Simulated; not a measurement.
Method: DFT PBE, scalar-relativistic, plane waves, PAW. All cells share a 420 eV cutoff and Γ-centred k meshes spaced at most about 0.3 Å⁻¹ (about 0.25 or finer for metals, 2π included). No spin polarisation in the final relaxations.

All energies are static (0 K, no zero-point motion). All come from trial cells, and lower structures may exist.

Question: These unrelaxed guesses for GaB₃As₄ are each relaxed within their symmetry. Order them by the energy at which they end, lowest first.
1.

```cif
data_structure
_symmetry_space_group_name_H-M 'P-4m2'
_symmetry_Int_Tables_number 115
_cell_length_a 3.6469
_cell_length_b 3.6469
_cell_length_c 10.3149
_cell_angle_alpha 90.000
_cell_angle_beta 90.000
_cell_angle_gamma 90.000
_cell_volume 137.18
loop_
_atom_site_label
_atom_site_type_symbol
_atom_site_symmetry_multiplicity
_atom_site_Wyckoff_symbol
_atom_site_fract_x
_atom_site_fract_y
_atom_site_fract_z
_atom_site_occupancy
Ga1 Ga 1 d 0.00000 0.00000 0.50000 1
B1 B 1 a 0.00000 0.00000 0.00000 1
B2 B 2 f 0.50000 0.50000 0.25000 1
As1 As 2 g 0.50000 0.00000 0.37500 1
As2 As 2 g 0.50000 0.00000 0.87500 1
```

2.

```cif
data_structure
_symmetry_space_group_name_H-M 'P3m1'
_symmetry_Int_Tables_number 156
_cell_length_a 3.6349
_cell_length_b 3.6349
_cell_length_c 11.9891
_cell_angle_alpha 90.000
_cell_angle_beta 90.000
_cell_angle_gamma 120.000
_cell_volume 137.18
loop_
_atom_site_label
_atom_site_type_symbol
_atom_site_symmetry_multiplicity
_atom_site_Wyckoff_symbol
_atom_site_fract_x
_atom_site_fract_y
_atom_site_fract_z
_atom_site_occupancy
Ga1 Ga 1 a 0.00000 0.00000 0.24999 1
B1 B 1 c 0.66667 0.33333 0.49999 1
B2 B 1 c 0.66667 0.33333 0.99999 1
B3 B 1 a 0.00000 0.00000 0.74999 1
As1 As 1 c 0.66667 0.33333 0.18701 1
As2 As 1 c 0.66667 0.33333 0.68701 1
As3 As 1 a 0.00000 0.00000 0.43701 1
As4 As 1 a 0.00000 0.00000 0.93701 1
```

Answer: 1 (ends in P-4m2, 0 meV/atom), 2 (ends in P3m1, 46 meV/atom).

With atoms moved at random, P-4m2 came back. Other cells relaxed within their symmetry can be saddle points. Some types were kept out of the candidates beforehand, so the set may lack a known form.

Run times: of two of the runs behind this (PBE cell relaxation; inputs of 8 atoms), the shorter took 37 s of wall time and the longer 50 s, on one thread of AMD EPYC 9R45 (Zen 5). Launch command: `dft run input.yaml --threads 1 --pin off --max-ram 2560MiB --backend cpu --events-out ev --progress --plain --runs-dir out`. The hosts were shared with other jobs. The program was a development build.
